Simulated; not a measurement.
## CrB-type ThN

Level of theory: DFT, PBE, scalar-relativistic, no spin polarisation; plane waves to 420 eV with PAW datasets, Γ-centred 10×10×10 mesh, 0.05 eV Gaussian smearing; PAW files: the program's generated set soft_2.

```
Th N
1.0
     1.73366   -7.06906    0.00000
     1.73366    7.06906    0.00000
     0.00000    0.00000    3.47060
Th N
2 2
Cartesian
  1.7337 -4.9592 0.8677
  1.7337 4.9592 2.6030
  1.7337 -2.5927 0.8677
  1.7337 2.5927 2.6030
```

The start was a prototype's sites filled with these elements. The Crystallography Open Database lists the compound in space group Fm-3m (rock salt), so this is a trial structure.

The geometry was relaxed with PBE and stays fixed; the gap of the first row includes a band path, the others are on their meshes. A negative pressure means that the level wants a smaller cell.

```json
{"level": "PBE", "k-mesh": "10×10×10", "gap (eV)": "metal", "P (GPa)": "0.0", "f electrons (Löwdin)": "0.67", "rough cost (core-min)": "–"}
{"level": "LDA", "k-mesh": "10×10×10", "gap (eV)": "metal", "P (GPa)": "-6.2", "f electrons (Löwdin)": "0.68", "rough cost (core-min)": "0.5"}
{"level": "HSE06", "k-mesh": "6×6×6", "gap (eV)": "metal", "P (GPa)": "-1.9", "f electrons (Löwdin)": "0.56", "rough cost (core-min)": "6"}
{"level": "PBE with spin–orbit coupling", "k-mesh": "10×10×10", "gap (eV)": "metal", "P (GPa)": "-0.3", "f electrons (Löwdin)": "0.66", "rough cost (core-min)": "5"}
{"level": "r²SCAN", "k-mesh": "10×10×10, 500 eV", "gap (eV)": "metal", "P (GPa)": "-0.1", "f electrons (Löwdin)": "0.65", "rough cost (core-min)": "1.5"}
```

(1) What do the gap and the pressure become under PBEsol (10×10×10)?

Answer:

(1) Gap zero (metallic), pressure -4.0 GPa; cost about 30 core-seconds.

**Why the levels differ.**

To first order a pressure P at this geometry moves the equilibrium volume by ΔV/V ≈ P/B0, with B0 = 49 GPa from PBE's equation of state: PBE with spin–orbit coupling −0.27/49.3 = −0.6 %, about 21.1 Å³/atom; PBEsol −3.99/49.3 = −8.1 %, about 19.5 Å³/atom; HSE06 −1.89/49.3 = −3.8 %, about 20.5 Å³/atom (from 21.27). These are estimates, not relaxations, and those over 6 % overshoot where the cell shrinks, since it stiffens.

The pressures rise from LDA over PBEsol to PBE. The gradient terms favour an uneven density and so weaken the binding; PBEsol's are smaller than PBE's, and LDA has none.

The hybrid's mesh is coarser. The hybrid's pressure is less tightly converged. Pressures are a third of the stress tensor's trace; costs are rough, on shared cores (Arm Neoverse V1).
